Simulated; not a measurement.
Level of theory: DFT PBE, scalar-relativistic, plane waves, PAW. Settings: cutoff 420 eV, Γ-centred meshes spaced at most about 0.3 Å⁻¹, and about 0.25 Å⁻¹ or finer for metals (2π included), Gaussian smearing. No spin polarisation.

Each guess is relaxed in cell and atoms at zero pressure, on a coarse mesh first where it starts far from rest and then on a converged one. The steps can't lower the symmetry of the start, but it can rise. Energies are static (0 K, no zero-point motion).

Two unrelaxed guesses for Sc₂BSb₃:

Guess 1.

```yaml
crystal:
  lattice:
    - [4.54747, 0.00000, 0.00000]
    - [-2.27373, 3.93822, 0.00000]
    - [0.00000, 0.00000, 7.87586]
  atoms:
    - { symbol: Sc, position: [0.00000, 0.00000, 0.76938] }
    - { symbol: Sc, position: [0.00000, 0.00000, 0.23062] }
    - { symbol: B, position: [0.00000, 0.00000, 0.00000] }
    - { symbol: Sb, position: [0.33333, 0.66667, 0.50000] }
    - { symbol: Sb, position: [0.66667, 0.33333, 0.50000] }
    - { symbol: Sb, position: [0.00000, 0.00000, 0.50000] }
```

Guess 2.

```yaml
crystal:
  lattice:
    - [-3.23957, 3.23957, 2.42029]
    - [3.23957, -3.23957, 2.42029]
    - [3.23957, 3.23957, -2.42029]
  atoms:
    - { symbol: Sc, position: [0.50000, 0.00000, 0.50000] }
    - { symbol: Sc, position: [0.00000, 0.50000, 0.50000] }
    - { symbol: B, position: [0.50000, 0.50000, 0.00000] }
    - { symbol: Sb, position: [0.00000, 0.00000, 0.00000] }
    - { symbol: Sb, position: [0.75000, 0.25000, 0.50000] }
    - { symbol: Sb, position: [0.25000, 0.75000, 0.50000] }
```

**Question.** Do they relax into the same structure? If not, which is lower?

**Answer.** No. Guess 2 ends lower, by 0.81 eV/atom. Guess 1: P6/mmm at 23.5 Å³/atom → P6/mmm at 42.8 Å³/atom; Guess 2: I4/mmm at 16.9 Å³/atom → I4/mmm at 27.7 Å³/atom. Counting B or Sb atoms around Sc (for each partner element, those within 1.25 times its shortest distance or 1.15 times the sum of covalent radii, where it is the nearest in units of that sum or under 1.3), the end of guess 1 has Sc 2 and the end of guess 2 has Sc 6. End of guess 1. Conventional cell: a = 5.547 Å, c = 9.626 Å. Sc is surrounded by 1 B at 2.05 Å and 1 Sb at 2.76 Å; B has 2 Sc at 2.05 Å; Sb on a site of symmetry -6m2 has 6 Sb at 3.20 Å; 1 more site not described. End of guess 2. Conventional cell: a = 5.352 Å, c = 11.588 Å. Sc has 2 B at 2.68 Å, 2 Sb at 2.68 Å and 2 Sb at 2.90 Å; around B lie 4 Sc at 2.68 Å; Sb on a site of symmetry 4/mmm has 4 Sc at 2.68 Å; 1 more site not described.

Ends held by symmetry can be saddle points. Neither end is the lowest form computed: that has space group P-4m2 (No. 115) and lies 0.57 eV/atom below the better end. Even the lowest of the cells shown lies +0.38 eV/atom against the elements. Spin–orbit coupling, which can matter for Sb, is left out. Some types were kept out of the candidates beforehand, so the set may lack a known form.
